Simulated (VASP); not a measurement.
KC8:

```xyz
9
Lattice="4.2335 0.0000 0.0000 0.0000 4.2335 0.0000 0.0000 0.0000 3.4074" Properties=species:S:1:pos:R:3 pbc="T T T"
K     2.1168    2.1168    1.7037
C     2.1168    0.0000    2.6831
C     0.0000    2.1168    2.6831
C     1.0256    0.0000    1.7037
C     3.2079    0.0000    1.7037
C     0.0000    1.0256    1.7037
C     0.0000    3.2079    1.7037
C     2.1168    0.0000    0.7243
C     0.0000    2.1168    0.7243
```

The cell was built by a generator and needn't be a form met in nature.

```yaml
Program: VASP 6.6.1
Task: relaxation of cell and atoms
Functional: PBE
Potentials_or_basis: VASP PAW PBE potentials, release 64 (K_sv, C)
Cutoff: 600 eV
k_mesh: 4 × 4 × 6
Occupations: gaussian, width 0.1 eV
Spin: no spin polarisation
```

At the start: pressure 75.4 GPa; volume 6.79 Å³/atom.

Question: Where does the relaxation end?

Answer: Over 14 steps the energy falls by 524.6 meV/atom and the volume is 8.50 Å³/atom (+25.3 %); space group P4/mmm (No. 123, to 0.05 Å).

Step by step:
| step | energy change (eV) | largest force (eV/Å) | pressure (GPa) | volume (Å³) |
| --- | --- | --- | --- | --- |
| 1 | 0.0000 | 5.9406 | 75.36 | 61.07 |
| 2 | 26.7645 | 94.9249 | 71.72 | 93.00 |
| 3 | -3.3866 | 8.5643 | 23.40 | 71.12 |
| 4 | -3.5954 | 5.3926 | 28.14 | 69.26 |
| 5 | -1.6925 | 5.8956 | -25.48 | 91.65 |
| 6 | -4.6044 | 1.4415 | -0.02 | 76.27 |
| 7 | -4.6092 | 1.2029 | 1.13 | 75.88 |
| 8 | -4.5059 | 1.8500 | -8.47 | 79.98 |
| 9 | -4.7043 | 0.0335 | -3.47 | 77.56 |
| 10 | -4.7160 | 0.2999 | 1.53 | 76.18 |
| 11 | -4.7198 | 0.1860 | -0.15 | 76.63 |
| 12 | -4.7182 | 0.3949 | 0.21 | 76.42 |
| 13 | -4.7207 | 0.0754 | -0.02 | 76.55 |
| 14 | -4.7211 | 0.0117 | -0.07 | 76.52 |

Final structure:
```cif
data_structure
_symmetry_space_group_name_H-M 'P 1'
_symmetry_Int_Tables_number 1
_cell_length_a 4.7190
_cell_length_b 4.7190
_cell_length_c 3.4360
_cell_angle_alpha 90.000
_cell_angle_beta 90.000
_cell_angle_gamma 90.000
_cell_volume 76.52
loop_
_atom_site_label
_atom_site_type_symbol
_atom_site_fract_x
_atom_site_fract_y
_atom_site_fract_z
_atom_site_occupancy
K1 K 0.50000 0.50000 0.50000 1
C1 C 0.50000 0.00000 0.80014 1
C2 C 0.00000 0.50000 0.80014 1
C3 C 0.25663 0.00000 0.50000 1
C4 C 0.74337 0.00000 0.50000 1
C5 C 0.00000 0.25663 0.50000 1
C6 C 0.00000 0.74337 0.50000 1
C7 C 0.50000 0.00000 0.19986 1
C8 C 0.00000 0.50000 0.19986 1
```

Caveat: the k mesh is coarse (spacing up to 0.37 Å⁻¹), so the values aren't converged; the volume moved by over 15 % at a fixed basis, so the end points are rough.

The PBE cell relaxation behind this (9 atoms in its input) took 8.5 min of wall time on one MPI rank of Intel Xeon Platinum 8488C (Sapphire Rapids). The command was `mpirun -np 1 vasp_std > vasp.out`. The host was shared, so the time is rough.
